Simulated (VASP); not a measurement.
# Ca: grain boundary Sigma 5(210)

Ca, interface, 40 atoms in the cell. PBE, bicrystal; PAW potentials Ca_sv (PBE set).

Boundary: Sigma 5(210).

## Input

INCAR.step1:
```
  PREC = Accurate
  ENCUT = 400
  EDIFF = 1E-7
  ISMEAR = 1
  SIGMA = 0.15
  ALGO = Normal
  LREAL = False
  LASPH = True
  NELM = 100
  LWAVE = False
  LCHARG = False
  IBRION = 2
  NSW = 30
  ISIF = 3
  EDIFFG = -0.005
  KPAR = 4
```

INCAR.step2, as INCAR.step1 but for:
```
- EDIFF = 1E-7
- IBRION = 2
- NSW = 30
- ISIF = 3
- EDIFFG = -0.005
+ EDIFF = 1E-6
```

INCAR.step3, as INCAR.step2 but for:
```
- LREAL = False
+ LREAL = Auto
+ NCORE = 1
+ IBRION = 2
+ NSW = 50
+ ISIF = 3
+ LATTICE_CONSTRAINTS = .FALSE. .FALSE. .TRUE.
+ EDIFFG = -0.03
```

KPOINTS.step1:
```
k-points
0
Gamma
  10 10 10
```

KPOINTS.step2:
```
k-points
0
Gamma
  11 11 11
```

KPOINTS.step3:
```
k-points
0
Gamma
  6 3 1
```

POSCAR.step1:
```
Ca
1.0
    0.0000000000      2.7942000000      2.7942000000
    2.7942000000      0.0000000000      2.7942000000
    2.7942000000      2.7942000000      0.0000000000
Ca
1
Direct
    0.0000000000      0.0000000000      0.0000000000
```

POSCAR.step2:
```
Ca
1.0
    0.0000000000      2.7633052853      2.7633052853
    2.7633052853      0.0000000000      2.7633052853
    2.7633052853      2.7633052853      0.0000000000
Ca
1
Direct
    0.0000000000      0.0000000000      0.0000000000
```

POSCAR.step3:
```
Ca
1.0
    5.5266105705      0.0000000000      0.0000000000
    0.0000000000     12.3578769209      0.0000000000
    0.0000000000      0.0000000000     25.2157538418
Ca
40
Direct
    0.0000000000      0.9000000000      0.1470256690
    0.0000000000      0.8000000000      0.2940513380
    0.0000000000      0.7000000000      0.4410770070
    0.5000000000      0.9000000000      0.3920684500
    0.0000000000      0.6000000000      0.0980171130
    0.0000000000      0.5000000000      0.2450427820
    0.0000000000      0.4000000000      0.3920684500
    0.5000000000      0.8000000000      0.0490085560
    0.5000000000      0.7000000000      0.1960342250
    0.5000000000      0.6000000000      0.3430598940
    0.0000000000      0.3000000000      0.0490085560
    0.0000000000      0.2000000000      0.1960342250
    0.0000000000      0.1000000000      0.3430598940
    0.5000000000      0.5000000000      0.0000000000
    0.5000000000      0.4000000000      0.1470256690
    0.5000000000      0.3000000000      0.2940513380
    0.5000000000      0.2000000000      0.4410770070
    0.0000000000      0.0000000000      0.0000000000
    0.5000000000      0.1000000000      0.0980171130
    0.5000000000      0.0000000000      0.2450427820
    0.5000000000      0.5000000000      0.4900855630
    0.0000000000      0.0000000000      0.4900855630
    0.0000000000      0.9000000000      0.8430598940
    0.0000000000      0.8000000000      0.6960342250
    0.0000000000      0.7000000000      0.5490085560
    0.5000000000      0.9000000000      0.5980171130
    0.0000000000      0.6000000000      0.8920684500
    0.0000000000      0.5000000000      0.7450427820
    0.0000000000      0.4000000000      0.5980171130
    0.5000000000      0.8000000000      0.9410770070
    0.5000000000      0.7000000000      0.7940513380
    0.5000000000      0.6000000000      0.6470256690
    0.0000000000      0.3000000000      0.9410770070
    0.0000000000      0.2000000000      0.7940513380
    0.0000000000      0.1000000000      0.6470256690
    0.5000000000      0.4000000000      0.8430598940
    0.5000000000      0.3000000000      0.6960342250
    0.5000000000      0.2000000000      0.5490085560
    0.5000000000      0.1000000000      0.8920684500
    0.5000000000      0.0000000000      0.7450427820
```

Commands (each step's output is kept before the next begins):
```
cat potpaw_PBE.64/Ca_sv/POTCAR > POTCAR
cp INCAR.step1 INCAR
cp KPOINTS.step1 KPOINTS
cp POSCAR.step1 POSCAR
mpirun -np 4 vasp_std > vasp.out
rm WAVECAR CHG
cp INCAR.step2 INCAR
cp KPOINTS.step2 KPOINTS
cp POSCAR.step2 POSCAR
mpirun -np 4 vasp_std > vasp.out
rm WAVECAR CHG
cp INCAR.step3 INCAR
cp KPOINTS.step3 KPOINTS
cp POSCAR.step3 POSCAR
mpirun -np 4 vasp_std > vasp.out
```

## Result

- Boundary energy (J/m²): 0.32
- Excess volume per area (Å): 0.48
- Boundary area a cell (Å²): 68.30
- Atoms: 40

Limits: one relative shift of the grains was tried, so another may lie lower; the crystal and the boundary were run on different k meshes, whose errors don't cancel in full.

VASP 6.6.1 took 11647 s on 4 cores (Intel Xeon 6975P-C (Granite Rapids)), a shared host.
